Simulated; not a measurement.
All numbers below come from DFT PBE, scalar-relativistic, plane waves, PAW, and for the lanthanide a 4f-in-core norm-conserving potential. Settings: cutoff 690 eV, Γ-centred meshes spaced at most about 0.3 Å⁻¹, and about 0.25 Å⁻¹ or finer for metals (2π included), Gaussian smearing. No spin polarisation.

All energies are static (0 K, no zero-point motion).

Two forms of TmF were relaxed alike.

1. Space group F-43m (No. 216), cubic, a = 5.410 Å. Tm has 4 F at 2.34 Å; F has 4 Tm at 2.34 Å.

2. Space group Fm-3m (No. 225), cubic, a = 5.129 Å. Tm is surrounded by 6 F at 2.56 Å; F has 6 Tm at 2.56 Å.

Problem. Which would you expect to be lower, and how large is the difference?

Solution. Cell 1 is lower, by 0.39 eV/atom. Cell 1 has the zinc blende type, space group F-43m (No. 216), 19.8 Å³/atom and a gap of 0.30 eV on its mesh; cell 2 has the rock salt type, space group Fm-3m (No. 225), 16.9 Å³/atom and no gap. Counting F atoms around Tm (those within 1.25 times the shortest such distance or 1.15 times the sum of covalent radii, 1.27 where that leaves under three), cell 1 has Tm 4 and cell 2 has Tm 6. The lower one is the more open, so pressure narrows the difference. Both come from invented guesses. The lowest form computed isn't among them: it has space group P4/mmm (No. 123), 25.0 Å³/atom and lies 74 meV/atom below the best shown.

Kohn–Sham gaps at this level usually fall short of measured ones. Cells relaxed within their symmetry can be saddle points. Some structure types and database cells were kept out of the candidates from the start, so a known form may be missing.

The lanthanide is trivalent by construction, without f bands, f moments or other valences.
